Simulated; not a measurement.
# FeBiO3: the cost of one run

Program: an electronic-structure code. Level of theory: DFT PBE+U (U_eff = 4 eV on Fe 3d), scalar-relativistic, plane waves, PAW. These are calculated values, not measurements.

### Step 1. The starting structure

It takes space group R3c (No. 161, trigonal). Conventional cell: a = 5.588 Å, b = 5.588 Å, c = 13.867 Å, α = 90.00°, β = 90.00°, γ = 120.00°. Fe (site symmetry 3) has 6 O at 1.94 to 2.12 Å as nearest neighbours. Bi (site symmetry 3) has 6 O at 2.31 to 2.52 Å as nearest neighbours. O (site symmetry 1) is surrounded by 2 Fe at 1.94 to 2.12 Å and 2 Bi at 2.31 to 2.52 Å.

As a file:

```cif
data_structure
_symmetry_space_group_name_H-M 'P 1'
_symmetry_Int_Tables_number 1
_cell_length_a 5.6368
_cell_length_b 5.6368
_cell_length_c 5.6368
_cell_angle_alpha 59.424
_cell_angle_beta 59.424
_cell_angle_gamma 59.424
_cell_volume 124.98
loop_
_atom_site_label
_atom_site_type_symbol
_atom_site_fract_x
_atom_site_fract_y
_atom_site_fract_z
_atom_site_occupancy
Fe1 Fe 0.22120 0.22120 0.22120 1
Fe2 Fe 0.72120 0.72120 0.72120 1
Bi1 Bi 0.00000 0.00000 0.00000 1
Bi2 Bi 0.50000 0.50000 0.50000 1
O1 O 0.39730 0.52330 0.94230 1
O2 O 0.94230 0.39730 0.52330 1
O3 O 0.52330 0.94230 0.39730 1
O4 O 0.44230 0.02330 0.89730 1
O5 O 0.02330 0.89730 0.44230 1
O6 O 0.89730 0.44230 0.02330 1
```

The moments start at Fe 5.00 μB.

### Step 2. First run, at the start cell

input.yaml

```yaml
crystal:
  lattice:
    - [2.7938, 1.6130011821, 4.6223333333]
    - [-2.7938, 1.6130011821, 4.6223333333]
    - [0.0, -3.2260023641, 4.6223333333]
  atoms:
    - { symbol: Fe, position: [0.2212, 0.2212, 0.2212], spin: 5.0 }
    - { symbol: Fe, position: [0.7212, 0.7212, 0.7212], spin: 5.0 }
    - { symbol: Bi, position: [0.0, 0.0, 0.0] }
    - { symbol: Bi, position: [0.5, 0.5, 0.5] }
    - { symbol: O, position: [0.3973, 0.5233, 0.9423] }
    - { symbol: O, position: [0.9423, 0.3973, 0.5233] }
    - { symbol: O, position: [0.5233, 0.9423, 0.3973] }
    - { symbol: O, position: [0.4423, 0.0233, 0.8973] }
    - { symbol: O, position: [0.0233, 0.8973, 0.4423] }
    - { symbol: O, position: [0.8973, 0.4423, 0.0233] }
basis:
  ecutwfc: 420
  ecutrho_ratio: 4
kpoints:
  mp_grid: { grid: [3, 3, 3] }
hamiltonian:
  xc: pbe
  hubbard: { sites: [{ species: Fe, l: d, u_eff: 4.0 }] }
scf:
  occupations: { method: gaussian, width: 0.05 }
output:
  forces: true
  stress: true
  eigenvalues: true
  populations: true
  hubbard: { sites: [{ species: Fe, l: d }] }
magnetization:
  spin_polarized: true
```

On the command line:

```console
$ dft run input.yaml --threads 8 --pin off --max-ram 22528MiB --backend cpu --events-out ev --progress --plain --runs-dir out
```

What time and memory should one allow on 8 threads of Arm Neoverse V1, shared host?

About 5.4 s, with a peak of 0.68 GiB.
